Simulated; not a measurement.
**A strain series on ZnO (zincblende): uniaxial along [111], other directions held**

ZnO (zincblende), relaxed with r2SCAN, then strained (uniaxial along [111], other directions held; changes of length per length, axes as in the cell below) with the atoms relaxed again within the symmetry that is left. The symmetry is F-43m (No. 216, cubic); a = 4.553 Å in the conventional setting, 11.80 Å³ an atom. Zn has 4 O at 1.97 Å; O has 4 Zn at 1.97 Å. Values at 0 K without nuclear motion; spin polarisation is off, and the phase may be a hypothetical one.

```
CELL_PARAMETERS angstrom
0.00000 2.27639 2.27639
2.27639 0.00000 2.27639
2.27639 2.27639 0.00000
ATOMIC_POSITIONS crystal
Zn 0.00000 0.00000 0.00000
O 0.25000 0.25000 0.25000
```

Gaps are the least over each mesh (PBE 10×10×10, r2SCAN 10×10×10, HSE06 6×6×6 when unstrained) and the special points, which keep their unstrained names; stress is the change from the unstrained cell, compression positive.

| strain (%) | gap, PBE (eV) | gap, r2SCAN (eV) | gap, HSE06 (eV) | edges, HSE06 | stress along the strain, r2SCAN (GPa) | energy rise, r2SCAN (meV/atom) |
| --- | --- | --- | --- | --- | --- | --- |
| -4.97 | 0.730 | 1.171 | 2.464 | Γ | +11.89 | 21.8 |
| -4.84 | 0.728 | 1.169 | 2.462 | Γ | +11.58 | 20.6 |
| 0.0 | 0.698 | 1.129 | 2.406 | Γ | 0.00 | 0.0 |
| +2.06 | 0.653 | 1.083 | 2.343 | Γ | -4.89 | 3.7 |

Task: Estimate the row for a strain of +2.5 %.

Result:

| strain (%) | gap, PBE (eV) | gap, r2SCAN (eV) | gap, HSE06 (eV) | edges, HSE06 | stress along the strain, r2SCAN (GPa) | energy rise, r2SCAN (meV/atom) |
| --- | --- | --- | --- | --- | --- | --- |
| +2.5 | 0.642 | 1.072 | 2.328 | Γ | -5.92 | 5.5 |

Between zero and the nearest strains the slope of the HSE06 gap against strain is -0.012 eV per percent for negative and -0.031 for positive strain.

The meshes of the hybrids are coarse, so their gaps aren't converged to the digits shown.

Wall-clock times with 2 atoms in the input: PBE single point (5 runs), 1.1 to 2.5 s each; r2SCAN single point (5 runs), 2.2 to 5.3 s each; HSE06 single point (5 runs), 13 to 40 s each. They ran on 2 to 4 threads of Arm Neoverse V1 (where recorded). The times give a sense of scale, and aren't a controlled comparison. Some hosts were shared, so the times are rough. The program was a development build.
